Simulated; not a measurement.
All-electron LAPW under PBE, scalar-relativistic, energies extrapolated to zero smearing. Slabs are 1×1 cells cut from bulk crystals relaxed on PAW files, with atoms then relaxed, 16 to 20 Å of vacuum, a dipole correction, k spacings of 0.16 to 0.26 Å⁻¹ and smearing of 0.02 to 0.1 eV, without spin–orbit coupling or spin polarisation. The bulk type named needn't be the stable one, and no reconstruction is allowed.

**Question.** Order these slabs by work function, lowest first.
A. bcc C (210), 1 layer
B. bcc C (100), 3 layers
C. fcc C (211), 1 layer

**Answer.** A (6.18 eV), C (6.30 eV), B (6.63 eV).

Time and hardware: 7 timed runs behind this needed 7.6 s to 2.3 min of wall time each (median 21 s), on one thread of various Arm Neoverse and Intel Xeon processors. The hosts were shared with other jobs. The program was a development build.
